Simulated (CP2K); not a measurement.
# RuN (Fm-3m) in CP2K: reference runs

Reference runs on RuN: the cell as given and a disturbed copy.

Program: CP2K 2026.2. These are calculated values, not measurements. Logs are shortened: lines on timing, memory, paths and dates and some standing lists are left out, and cuts for length are marked.

## (1) Starting point

Symmetry: Fm-3m, No. 225, cubic system. The conventional cell has a = 4.510 Å, b = 4.510 Å, c = 4.510 Å, α = 90.00°, β = 90.00°, γ = 90.00°. Around Ru (site symmetry m-3m) lie 6 N at 2.25 Å. N (site symmetry m-3m) is surrounded by 6 Ru at 2.25 Å.

The cell comes from a database or a generator and needn't be the stable form of this composition.

## (2) Single point, PBE

File run_scf.inp:

```
&GLOBAL
  PROJECT run_scf
  RUN_TYPE ENERGY_FORCE
  PRINT_LEVEL LOW
&END GLOBAL
&FORCE_EVAL
  METHOD QS
  STRESS_TENSOR ANALYTICAL
  &DFT
    BASIS_SET_FILE_NAME BASIS_MOLOPT_UZH
    POTENTIAL_FILE_NAME POTENTIAL_UZH
    &MGRID
      CUTOFF 450
      REL_CUTOFF 60
      NGRIDS 5
    &END MGRID
    &QS
      METHOD GPW
      EPS_DEFAULT 1.0E-10
    &END QS
    &KPOINTS
      SCHEME MONKHORST-PACK 10 10 10
      GAMMA_CENTERED T
      SYMMETRY T
      SYMMETRY_BACKEND SPGLIB
    &END KPOINTS
    &SCF
      SCF_GUESS ATOMIC
      EPS_SCF 1.0E-6
      MAX_SCF 100
      ADDED_MOS 13
      CHOLESKY OFF
      EPS_EIGVAL 1.0E-7
      &DIAGONALIZATION ON
        ALGORITHM STANDARD
      &END DIAGONALIZATION
      &MIXING ON
        METHOD BROYDEN_MIXING
        ALPHA 0.4
        BETA 1.5
        NBUFFER 8
      &END MIXING
      &SMEAR ON
        METHOD FERMI_DIRAC
        ELECTRONIC_TEMPERATURE [K] 580.226
      &END SMEAR
    &END SCF
    &XC
      &XC_FUNCTIONAL
        &GGA_X_PBE
        &END GGA_X_PBE
        &GGA_C_PBE
        &END GGA_C_PBE
      &END XC_FUNCTIONAL
    &END XC
    &PRINT
      &KPOINTS ON
      &END KPOINTS
      &MULLIKEN ON
      &END MULLIKEN
      &MO ON
        ENERGIES T
        OCCUPATION_NUMBERS T
        &EACH
          QS_SCF 0
        &END EACH
        ADD_LAST NUMERIC
      &END MO
      &LOWDIN ON
      &END LOWDIN
      &HIRSHFELD ON
        SHAPE_FUNCTION DENSITY
      &END HIRSHFELD
    &END PRINT
  &END DFT
  &SUBSYS
    &CELL
      A 3.1888180541 0.0000000000 0.0000000000
      B 1.5944090270 2.7615974429 0.0000000000
      C 1.5944090270 0.9205324810 2.6036590383
      PERIODIC XYZ
    &END CELL
    &COORD
      SCALED
      Ru  0.5000000000 0.5000000000 0.5000000000
      N   0.0000000000 0.0000000000 0.0000000000
    &END COORD
    &KIND Ru
      BASIS_SET TZVP-MOLOPT-PBE-GTH-q16
      POTENTIAL GTH-PBE-q16
    &END KIND
    &KIND N
      BASIS_SET TZVP-MOLOPT-PBE-GTH-q5
      POTENTIAL GTH-PBE-q5
    &END KIND
    &PRINT
      &ATOMIC_COORDINATES ON
      &END ATOMIC_COORDINATES
      &CELL ON
      &END CELL
      &SYMMETRY ON
      &END SYMMETRY
    &END PRINT
  &END SUBSYS
  &PRINT
    &FORCES ON
    &END FORCES
    &STRESS_TENSOR ON
    &END STRESS_TENSOR
  &END PRINT
&END FORCE_EVAL
```

Potentials or basis: POTENTIAL_UZH Ru GTH-PBE-q16, N GTH-PBE-q5; TZVP-MOLOPT-PBE-GTH basis.

Launch:

```console
> OMP_NUM_THREADS=1 cp2k.psmp -i run_scf.inp -o run_scf.out
```

run_scf.out:

```text

 CP2K| version string:                                       CP2K version 2026.2
 CP2K| Input file name                                               run_scf.inp

 GLOBAL| Force Environment number                                              1
 GLOBAL| Basis set file name                                    BASIS_MOLOPT_UZH
 GLOBAL| Potential file name                                       POTENTIAL_UZH
 GLOBAL| MM Potential file name                                     MM_POTENTIAL
 GLOBAL| Coordinate file name                                      __STD_INPUT__
 GLOBAL| Method name                                                        CP2K
 GLOBAL| Project name                                                    run_scf
 GLOBAL| Run type                                                   ENERGY_FORCE
 GLOBAL| FFT library                                                       FFTW3
 GLOBAL| Diagonalization library                                       ScaLAPACK
 GLOBAL| Cholesky decomposition library                                ScaLAPACK
 GLOBAL| DGEMM library                                                      BLAS
 GLOBAL| Direct generalized diagonalization requested                          F
 GLOBAL| Matrix multiplication library                                 ScaLAPACK
 GLOBAL| Global print level                                                  LOW
 GLOBAL| Total number of message passing processes                             1
 GLOBAL| Number of threads for this process                                    1
 GLOBAL| CPU model name                                                  UNKNOWN

 CELL| Volume [angstrom^3]:                                            22.928425
 CELL| Vector a [angstrom]:       3.189     0.000     0.000   |a| =     3.188818
 CELL| Vector b [angstrom]:       1.594     2.762     0.000   |b| =     3.188818
 CELL| Vector c [angstrom]:       1.594     0.921     2.604   |c| =     3.188818
 CELL| Angle (b,c), alpha [degree]:                                    60.000000
 CELL| Angle (a,c), beta  [degree]:                                    60.000000
 CELL| Angle (a,b), gamma [degree]:                                    60.000000
 CELL| Numerically orthorhombic:                                              NO
 CELL| Periodicity                                                           XYZ

 CELL_REF| Volume [angstrom^3]:                                        22.928425
 CELL_REF| Vector a [angstrom     3.189     0.000     0.000   |a| =     3.188818
 CELL_REF| Vector b [angstrom     1.594     2.762     0.000   |b| =     3.188818
 CELL_REF| Vector c [angstrom     1.594     0.921     2.604   |c| =     3.188818
 CELL_REF| Angle (b,c), alpha [degree]:                                60.000000
 CELL_REF| Angle (a,c), beta  [degree]:                                60.000000
 CELL_REF| Angle (a,b), gamma [degree]:                                60.000000
 CELL_REF| Numerically orthorhombic:                                          NO
 CELL_REF| Periodicity                                                       XYZ

 GENERATE|  Preliminary Number of Bonds generated:                             0
 GENERATE|  Achieved consistency in connectivity generation.

 *******************************************************************************
 *******************************************************************************
[... 144 lines left out ...]
  Self energy of the core charge distribution:               -196.36900622312899
  Core Hamiltonian energy:                                     47.18173786904048
  Hartree energy:                                              57.60136866355313
  Exchange-correlation energy:                                -12.48960363293161
  Electronic entropic energy:                                  -0.00148468742510
  Fermi energy:                                                 0.49709696570783

  Total energy:                                              -104.07698801087791
  Total energy (extrapolated to T->0):                       -104.07624566716537

 MO| EIGENVALUES AND OCCUPATION NUMBERS FOR K POINT 1
 MO|
 MO|  Index      Eigenvalue [a.u.]        Eigenvalue [eV]             Occupation
 MO|      1              -2.186410             -59.495252               2.000000
 MO|      2              -1.089985             -29.659991               2.000000
 MO|      3              -1.083978             -29.496540               2.000000
 MO|      4              -1.083978             -29.496540               2.000000
 MO|      5              -0.041311              -1.124117               2.000000
 MO|      6               0.230454               6.270967               2.000000
[... 406 lines left out ...]
 MO|     23               1.656127              45.065502               0.000000
 MO|     24               1.721739              46.850897               0.000000
 MO| Sum:                                                              20.426508
 MO| E(Fermi):            0.497097 a.u.         13.526696 eV

 [... the levels of further k-points ...]

 !-----------------------------------------------------------------------------!
                     Mulliken Population Analysis

 #  Atom  Element  Kind  Atomic population                           Net charge
       1     Ru       1         14.922696                              1.077304
       2     N        2          6.077304                             -1.077304
 # Total charge                             21.000000                  0.000000

 !-----------------------------------------------------------------------------!

 !-----------------------------------------------------------------------------!
                           Hirshfeld Charges

  #Atom  Element  Kind  Ref Charge     Population                    Net charge
      1       Ru     1      16.000         15.736                         0.264
      2       N      2       5.000          5.264                        -0.264

  Total Charge                                                           -0.000
 !-----------------------------------------------------------------------------!

 LOWDIN POPULATION ANALYSIS

 #  Atom  Element  Kind  Atomic population                           Net charge
       1     Ru       1         16.523334                             -0.523334
       2     N        2          4.476666                              0.523334
 # Total charge                             21.000000                  0.000000

 ENERGY| Total FORCE_EVAL ( QS ) energy [hartree]           -104.076988544230829

 FORCES| Atomic forces [hartree/bohr]
 FORCES|   Atom     x               y               z               |f|
 FORCES|      1  7.93990998E-13 -4.97910318E-13 -4.60782770E-14   9.38328086E-13
 FORCES|      2  3.03994075E-15  1.29119339E-14  7.31967107E-15   1.51504740E-14
 FORCES| Sum     7.97030939E-13 -4.84998384E-13 -3.87586059E-14
 FORCES| Total atomic force                                       9.33800824E-13

 STRESS| Analytical stress tensor [bar]
 STRESS|                        x                   y                   z
 STRESS|      x       -2.84982415944E+05   7.59422962120E-01   5.59940592697E-01
 STRESS|      y        7.59422962120E-01  -2.84983108258E+05   2.88148173149E-01
 STRESS|      z        5.59940592697E-01   2.88148173149E-01  -2.84982788339E+05
 STRESS| 1/3 Trace                                            -2.84982770847E+05
 STRESS| Determinant                                          -2.31449269397E+16

 STRESS| Eigenvectors and eigenvalues of the analytical stress tensor [bar]
 STRESS|                        1                   2                   3
 STRESS| Eigenvalues  -2.84983603014E+05  -2.84983112368E+05  -2.84981597160E+05
 STRESS|      x          -0.570250130869     -0.331500709075      0.751612977620
 STRESS|      y           0.814897366178     -0.343800035577      0.466630279915
 STRESS|      z           0.103716299778      0.878583414037      0.466191069991
```

Run time: 79 s. Hardware: 1 thread of Arm Neoverse V2, shared host; peak memory 0.31 GiB.

Results:

| Quantity | Value |
| --- | --- |
| Free energy | -2832.0789 eV |
| Pressure | -28.5 GPa |
| Band gap on the k mesh | none (metal or under the smearing width) |
| Mulliken charges | Ru +1.08; N -1.08 e |
| Hirshfeld charges | Ru +0.26; N -0.26 e |

Levels at points of the mesh, in eV from the Fermi level:
```tsv
k point	band 7	band 8	band 9	band 10	band 11	band 12	band 13	band 14
(0.00, 0.00, 0.00)	-2.47	-2.47	-2.04	-2.04	-2.04	-1.68	-1.68	3.11
(0.00, 0.00, 0.50)	-5.81	-5.81	-0.64	-0.64	0.32	3.87	3.87	5.46
(0.00, 0.50, 0.50)	-4.17	-3.08	-3.08	-0.80	-0.05	-0.05	0.92	7.31
```

Caveat: Mulliken charges move with the basis; the pressure on the cell as given is tens of GPa; the basis of atomic orbitals isn't converged, which shifts pressures, moduli and gaps.

## (3) Single point, PBE (atoms moved at random, drawn with an rms of 0.05 Å)

Changes to run_scf.inp since step 2:

```diff
@@ -48,7 +48,3 @@
     &XC
-      &XC_FUNCTIONAL
-        &GGA_X_PBE
-        &END GGA_X_PBE
-        &GGA_C_PBE
-        &END GGA_C_PBE
+      &XC_FUNCTIONAL PBE
       &END XC_FUNCTIONAL
@@ -73,2 +69,11 @@
       &END HIRSHFELD
+      &E_DENSITY_CUBE ON
+        STRIDE 1
+      &END E_DENSITY_CUBE
+      &V_HARTREE_CUBE ON
+        STRIDE 1
+      &END V_HARTREE_CUBE
+      &ELF_CUBE ON
+        STRIDE 1
+      &END ELF_CUBE
     &END PRINT
@@ -77,5 +82,4 @@
     &CELL
-      A 3.1888180541 0.0000000000 0.0000000000
-      B 1.5944090270 2.7615974429 0.0000000000
-      C 1.5944090270 0.9205324810 2.6036590383
+      ABC 3.1888180541 3.1888180541 3.1888180540
+      ALPHA_BETA_GAMMA 59.9999999994 60.0000000003 60.0000000008
       PERIODIC XYZ
@@ -83,5 +87,4 @@
     &COORD
-      SCALED
-      Ru  0.5000000000 0.5000000000 0.5000000000
-      N   0.0000000000 0.0000000000 0.0000000000
+      Ru  3.1904618898 1.8143004801 1.3017071472
+      N   0.0309060246 0.0230593386 0.0008982624
     &END COORD
@@ -100,4 +103,2 @@
       &END CELL
-      &SYMMETRY ON
-      &END SYMMETRY
     &END PRINT
```

Potentials or basis: POTENTIAL_UZH Ru GTH-PBE-q16, N GTH-PBE-q5; TZVP-MOLOPT-PBE-GTH basis.

Launch:

```console
> OMP_NUM_THREADS=1 cp2k.psmp -i run_scf.inp -o run_scf.out
```

run_scf.out:

```text

 CP2K| version string:                                       CP2K version 2026.2
 CP2K| Input file name                                               run_scf.inp

 GLOBAL| Force Environment number                                              1
 GLOBAL| Basis set file name                                    BASIS_MOLOPT_UZH
 GLOBAL| Potential file name                                       POTENTIAL_UZH
 GLOBAL| MM Potential file name                                     MM_POTENTIAL
 GLOBAL| Coordinate file name                                      __STD_INPUT__
 GLOBAL| Method name                                                        CP2K
 GLOBAL| Project name                                                    run_scf
 GLOBAL| Run type                                                   ENERGY_FORCE
 GLOBAL| FFT library                                                       FFTW3
[... 5 lines left out ...]
 GLOBAL| Global print level                                                  LOW
 GLOBAL| Total number of message passing processes                             1
 GLOBAL| Number of threads for this process                                    1
 GLOBAL| CPU model name                                                  UNKNOWN

 CELL| Volume [angstrom^3]:                                            22.928425
 CELL| Vector a [angstrom]:       3.189     0.000     0.000   |a| =     3.188818
 CELL| Vector b [angstrom]:       1.594     2.762     0.000   |b| =     3.188818
 CELL| Vector c [angstrom]:       1.594     0.921     2.604   |c| =     3.188818
 CELL| Angle (b,c), alpha [degree]:                                    60.000000
 CELL| Angle (a,c), beta  [degree]:                                    60.000000
 CELL| Angle (a,b), gamma [degree]:                                    60.000000
 CELL| Numerically orthorhombic:                                              NO
 CELL| Periodicity                                                           XYZ

 CELL_REF| Volume [angstrom^3]:                                        22.928425
 CELL_REF| Vector a [angstrom     3.189     0.000     0.000   |a| =     3.188818
 CELL_REF| Vector b [angstrom     1.594     2.762     0.000   |b| =     3.188818
 CELL_REF| Vector c [angstrom     1.594     0.921     2.604   |c| =     3.188818
 CELL_REF| Angle (b,c), alpha [degree]:                                60.000000
 CELL_REF| Angle (a,c), beta  [degree]:                                60.000000
 CELL_REF| Angle (a,b), gamma [degree]:                                60.000000
 CELL_REF| Numerically orthorhombic:                                          NO
[... 160 lines left out ...]
 MO|      3              -1.083764             -29.490725               2.000000
 MO|      4              -1.083651             -29.487632               2.000000
 MO|      5              -0.041606              -1.132160               2.000000
 MO|      6               0.230415               6.269915               2.000000
[... 406 lines left out ...]
 MO|     23               1.600068              43.540078               0.000000
 MO|     24               1.633461              44.448730               0.000000
 MO| Sum:                                                              20.580630
 MO| E(Fermi):            0.497301 a.u.         13.532259 eV

 [... the levels of further k-points ...]

 The electron density is written in Cube    file format to the file:

 run_scf-ELECTRON_DENSITY-1_0.cube

 !-----------------------------------------------------------------------------!
                     Mulliken Population Analysis

 #  Atom  Element  Kind  Atomic population                           Net charge
       1     Ru       1         14.926745                              1.073255
       2     N        2          6.073255                             -1.073255
 # Total charge                             21.000000                 -0.000000

 !-----------------------------------------------------------------------------!

 !-----------------------------------------------------------------------------!
                           Hirshfeld Charges

  #Atom  Element  Kind  Ref Charge     Population                    Net charge
      1       Ru     1      16.000         15.736                         0.264
      2       N      2       5.000          5.264                        -0.264

  Total Charge                                                           -0.000
 !-----------------------------------------------------------------------------!

 LOWDIN POPULATION ANALYSIS

 #  Atom  Element  Kind  Atomic population                           Net charge
       1     Ru       1         16.523405                             -0.523405
       2     N        2          4.476595                              0.523405
 # Total charge                             21.000000                 -0.000000

               ----- ELF is computed on the real space grid -----

 ELF is written in Cube    file format to the file:

 run_scf-ELF_S1-1_0.cube

 ENERGY| Total FORCE_EVAL ( QS ) energy [hartree]           -104.077493652184543

 FORCES| Atomic forces [hartree/bohr]
 FORCES|   Atom     x               y               z               |f|
 FORCES|      1 -4.80467648E-03 -8.19743682E-03 -1.68317634E-04   9.50322142E-03
 FORCES|      2  4.80300780E-03  8.19638781E-03  1.42673282E-04   9.50105325E-03
 FORCES| Sum    -1.66868144E-06 -1.04900689E-06 -2.56443521E-05
 FORCES| Total atomic force                                       2.57199865E-05

 STRESS| Analytical stress tensor [bar]
 STRESS|                        x                   y                   z
 STRESS|      x       -2.82301808317E+05   5.97684835811E+01  -1.77731264393E+02
 STRESS|      y        5.97684835811E+01  -2.82209552354E+05   1.17749521534E+02
 STRESS|      z       -1.77731264393E+02   1.17749521534E+02  -2.82185675222E+05
 STRESS| 1/3 Trace                                            -2.82232345297E+05
 STRESS| Determinant                                          -2.24812298699E+16

 STRESS| Eigenvectors and eigenvalues of the analytical stress tensor [bar]
 STRESS|                        1                   2                   3
 STRESS| Eigenvalues  -2.82482869991E+05  -2.82182680701E+05  -2.82031485200E+05
 STRESS|      x           0.705085296602      0.551097189700     -0.446258458766
 STRESS|      y          -0.404969461933      0.829527118793      0.384557530271
 STRESS|      z           0.582112067747     -0.090424812362      0.808064906980
```

It took 2.2 min on 1 thread of Arm Neoverse V2, shared host; peak memory 0.4 GiB.

What came out:

| Item | Value |
| --- | --- |
| Free energy | -2832.0926 eV |
| Pressure | -28.2 GPa |
| Largest force | 0.489 eV/Å |
| Band gap on the k mesh | none (metal or under the smearing width) |
| Mulliken charges | Ru +1.07; N -1.07 e |
| Hirshfeld charges | Ru +0.26; N -0.26 e |

Forces on the atoms (eV/Å):
```
Ru  -0.247 -0.422 -0.009
N    0.247  0.421  0.007
```

Levels at points of the mesh, in eV from the Fermi level:
| k point | band 8 | band 9 | band 10 | band 11 | band 12 | band 13 |
| --- | --- | --- | --- | --- | --- | --- |
| (0.00, 0.00, 0.00) | -2.48 | -2.32 | -2.01 | -1.88 | -1.53 | -1.40 |
| (0.00, 0.00, 0.50) | -5.80 | -0.65 | -0.65 | 0.31 | 3.77 | 3.85 |
| (0.00, 0.50, 0.00) | -5.82 | -0.65 | -0.64 | 0.32 | 3.83 | 3.88 |
| (0.00, 0.50, 0.50) | -3.11 | -3.03 | -0.77 | -0.05 | -0.05 | 0.91 |
| (0.50, 0.00, 0.00) | -5.80 | -0.65 | -0.65 | 0.31 | 3.77 | 3.85 |
| (0.50, 0.00, 0.50) | -3.14 | -2.98 | -0.75 | -0.05 | -0.05 | 0.91 |
| (0.50, 0.50, 0.00) | -3.11 | -3.03 | -0.77 | -0.05 | -0.05 | 0.91 |
| (0.50, 0.50, 0.50) | -5.82 | -0.65 | -0.64 | 0.32 | 3.83 | 3.88 |

Caveat: Mulliken charges move with the basis; the basis of atomic orbitals isn't converged, which shifts pressures, moduli and gaps.
